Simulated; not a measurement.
Theory: DFT PBE, scalar-relativistic, plane waves, PAW, and for the lanthanide a 4f-in-core norm-conserving potential. Cutoff 630 eV, Γ-centred meshes of about 0.25 Å⁻¹ or finer for metals and 0.3 Å⁻¹ for insulators (2π included), Gaussian smearing. No spin polarisation.

These are static total energies at zero pressure.

Two relaxed structures of DyBe:

A.

```xyz
4
Lattice="4.7685 0.0000 0.0000 -2.3842 4.1296 0.0000 0.0000 0.0000 4.0287" Properties=species:S:1:pos:R:3 pbc="T T T"
Dy    0.0000    2.7531    1.0072
Dy    2.3842    1.3765    3.0215
Be    0.0000    0.0000    0.0000
Be    0.0000    0.0000    2.0143
```

B.

```xyz
4
Lattice="4.7178 0.0000 0.0000 -2.3589 4.0858 0.0000 0.0000 0.0000 4.0325" Properties=species:S:1:pos:R:3 pbc="T T T"
Dy    0.0000    2.7239    1.0081
Dy    2.3589    1.3619    3.0244
Be    0.0000    0.0000    1.0081
Be    0.0000    0.0000    3.0244
```

Question: Which form is favoured at zero pressure, and by what margin per atom?

Answer: B is lower, by 50 meV/atom. A has space group P6_3/mmc (No. 194), 19.8 Å³/atom and no gap on its mesh; B has space group P6_3/mmc (No. 194), 19.4 Å³/atom and no gap. Counting all near atoms (those within 1.25 times the shortest distance at each site; a plus sign parts nearer from farther groups), A has Dy 6+6, Be 2 and B has Dy 3+12, Be 2. Both come from trial cells of a structure search.

With atoms moved at random, B came back. A had no clear such test and can be a saddle point.

The lanthanide is trivalent by construction, without f bands, f moments or other valences.

Wall time of the runs, where recorded: PBE cell relaxation (2 runs, 4 atoms), 91 s to 4.6 min each on one thread; PBE phonon run, 10 min on 3 threads. They ran on Intel Xeon Platinum 8375C (Ice Lake). Launch command of the longest: `dft run input.yaml --threads 3 --pin off --max-ram 8448MiB --backend cpu --events-out ev --progress --plain --runs-dir out`. This isn't a like-for-like benchmark. The hosts were shared, and the program was a development build.
